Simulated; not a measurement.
**Structure search: one NbC₇ candidate**

Theory: DFT PBE, scalar-relativistic, plane waves, PAW. Cutoff 420 eV, Gaussian smearing, Γ-centred meshes. Cell and atoms relax first on a coarse mesh, the cell is then made exact in the group found at 0.06 to 0.08 Å, and last on a converged mesh; the steps can't lower the symmetry of their start. No spin polarisation.

The guess for NbC₇ was proposed by analogy with related compounds (P-3m1, No. 164). Its size is a guess.

```yaml
crystal:
  lattice:
    - [4.30000, 0.00000, 0.00000]
    - [-2.15000, 3.72391, 0.00000]
    - [0.00000, 0.00000, 12.60000]
  atoms:
    - { symbol: Nb, position: [0.33333, 0.66667, 0.09500] }
    - { symbol: Nb, position: [0.66667, 0.33333, 0.90500] }
    - { symbol: C, position: [0.33333, 0.66667, 0.90500] }
    - { symbol: C, position: [0.66667, 0.33333, 0.09500] }
    - { symbol: C, position: [0.33332, 0.33333, 0.36500] }
    - { symbol: C, position: [0.00001, 0.33333, 0.36500] }
    - { symbol: C, position: [0.66667, 0.99999, 0.36500] }
    - { symbol: C, position: [0.33332, 0.99999, 0.36500] }
    - { symbol: C, position: [0.66667, 0.66668, 0.36500] }
    - { symbol: C, position: [0.00001, 0.66668, 0.36500] }
    - { symbol: C, position: [0.99999, 0.33332, 0.63500] }
    - { symbol: C, position: [0.66668, 0.00001, 0.63500] }
    - { symbol: C, position: [0.33333, 0.33332, 0.63500] }
    - { symbol: C, position: [0.33333, 0.00001, 0.63500] }
    - { symbol: C, position: [0.66668, 0.66667, 0.63500] }
    - { symbol: C, position: [0.99999, 0.66667, 0.63500] }
```

The zero of energy is the elements' standard structures at the same level; no fitted shifts are applied.

**Question.** Describe the relaxed structure.

**Answer.** The symmetry stays P-3m1 (No. 164). The volume per atom grows by 6.5 %, from 12.6 to 13.4 Å³. The shortest distance goes from 1.43 Å (C–C) to 1.40 Å (C–C). The ratio c/a of the conventional cell changes by a factor of 1.14. Conventional cell: a = 4.206 Å, c = 14.023 Å. Around Nb lie 1 C at 1.91 Å and 3 C at 2.43 Å; around C on a site of symmetry 3m lie 1 Nb at 1.91 Å and 3 Nb at 2.43 Å; C on a site of symmetry 1 has 3 C at 1.40 Å.

```cif
data_structure
_symmetry_space_group_name_H-M 'P 1'
_symmetry_Int_Tables_number 1
_cell_length_a 4.2062
_cell_length_b 4.2062
_cell_length_c 14.0231
_cell_angle_alpha 90.000
_cell_angle_beta 90.000
_cell_angle_gamma 120.000
_cell_volume 214.86
loop_
_atom_site_label
_atom_site_type_symbol
_atom_site_fract_x
_atom_site_fract_y
_atom_site_fract_z
_atom_site_occupancy
Nb1 Nb 0.33333 0.66667 0.06598 1
Nb2 Nb 0.66667 0.33333 0.93402 1
C1 C 0.33333 0.66667 0.92969 1
C2 C 0.66667 0.33333 0.07031 1
C3 C 0.33332 0.33335 0.34197 1
C4 C 0.00003 0.33335 0.34197 1
C5 C 0.66665 0.99997 0.34197 1
C6 C 0.33332 0.99997 0.34197 1
C7 C 0.66665 0.66668 0.34197 1
C8 C 0.00003 0.66668 0.34197 1
C9 C 0.99997 0.33332 0.65803 1
C10 C 0.66668 0.00003 0.65803 1
C11 C 0.33335 0.33332 0.65803 1
C12 C 0.33335 0.00003 0.65803 1
C13 C 0.66668 0.66665 0.65803 1
C14 C 0.99997 0.66665 0.65803 1
```

**Question.** Give its energy and gap.

**Answer.**

| Quantity | Value |
| --- | --- |
| Formation energy | +0.26 eV/atom |
| Gap on the 12×12×4 mesh of the 16-atom cell | 0 eV (a metal) |

A positive value: parting into the elements would lower its energy.

The last run used Gaussian smearing of 0.10 eV. No dispersion correction is applied, so the spacing and binding between layers, chains or molecules are poorly described. The cell is a metal run without spin; a magnetic state may lie lower. The reference form of C is held partly by dispersion forces, which this level lacks. A later test with randomly moved atoms ended 2 meV/atom lower on a coarse mesh, in C2/m at a loose tolerance, which is no clear verdict on its stability.

Wall times with 16 atoms in the input, where recorded: PBE single point, 54 s; PBE cell relaxation (4 runs), 1.9 to 18 min each. They ran on one thread of Intel Xeon Platinum 8375C (Ice Lake). Launch command: `dft run input.yaml --threads 1 --pin off --max-ram 2560MiB --backend cpu --events-out ev --progress --plain --runs-dir out`. This isn't a like-for-like benchmark. The hosts were shared with other jobs. The program was a development build.
